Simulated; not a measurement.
## SrH4N2: 87Sr NMR of the central transition

Cell: an entry of the Crystallography Open Database (COD), ions relaxed with PBE at fixed cell.

```
Sr H N
1.0
    -2.72550    2.72550    5.45500
     2.72550   -2.72550    5.45500
     2.72550    2.72550   -5.45500
Sr H N
2 8 4
Direct
  0.00000 0.00000 0.00000
  0.75000 0.25000 0.50000
  0.85114 0.70276 0.14838
  0.45276 0.80438 0.35162
  0.55438 0.70276 0.85162
  0.45276 0.10114 0.64838
  0.89886 0.54724 0.35162
  0.29724 0.14886 0.85162
  0.19562 0.54724 0.64838
  0.29724 0.44562 0.14838
  0.23884 0.23884 0.00000
  0.98884 0.48884 0.50000
  0.51116 0.01116 0.50000
  0.76116 0.76116 0.00000
```

Sites (sets of like atoms) are named by element and the number of their first atom in this list.

The numbers come from a DFT calculation (PBEsol, plane waves and PAW, scalar-relativistic, 420 eV cutoff, Γ-centred 7×7×7 k-points, Fermi–Dirac smearing 0.02 eV).

87Sr has I = 9/2 and Q = 305.0 mb (Pyykkö 2018); at 14.1 T its Larmor frequency is ν₀ = 26.1 MHz. Only the quadrupole interaction is simulated: positions count from each site's isotropic chemical shift, and shift anisotropy, dipolar and J coupling are left out.

(1) Simulate the second-order pattern (static powder, Gaussian broadening 10 kHz) of site Sr (6 N at 2.61–2.73 Å).

Answers

(1) The calculation gives C_Q = -30.4 MHz and η = 0.00, so ν_Q = 1.27 MHz and the centre of gravity lies at -1885 ppm (-49.2 kHz).

(offset (kHz), height): (-180.8, 0), (-173.3, 7), (-165.9, 68), (-158.5, 100), (-151.0, 67), (-143.6, 52), (-136.2, 44), (-128.7, 39), (-121.3, 36), (-113.9, 34), (-106.5, 32), (-99.0, 31), (-91.6, 30), (-84.2, 28), (-76.7, 28), (-69.3, 27), (-61.9, 27), (-54.4, 26), (-47.0, 26), (-39.6, 26), (-32.2, 25), (-24.7, 25), (-17.3, 25), (-9.9, 25), (-2.4, 24), (5.0, 20), (12.4, 20), (19.9, 21), (27.3, 22), (34.7, 23), (42.1, 24), (49.6, 26), (57.0, 28), (64.4, 31), (71.9, 36), (79.3, 47), (86.7, 71), (94.2, 48), (101.6, 5), (109.0, 0)

An axis of threefold or higher order runs through Sr, so V_zz lies along it and η is zero.

Without spin–orbit coupling (the program notes it for Sr) the gradients can shift by some per cent, and by up to a factor of two, as the program warns.

Run time: the run behind this (14 atoms in its input) took 18 s on one thread of Arm Neoverse V2. The command was `dft run input.yaml --threads 1 --pin off --max-ram 2560MiB --backend cpu --events-out ev --progress --plain --runs-dir out`. The host was shared, so the time is rough. The program was a development build.
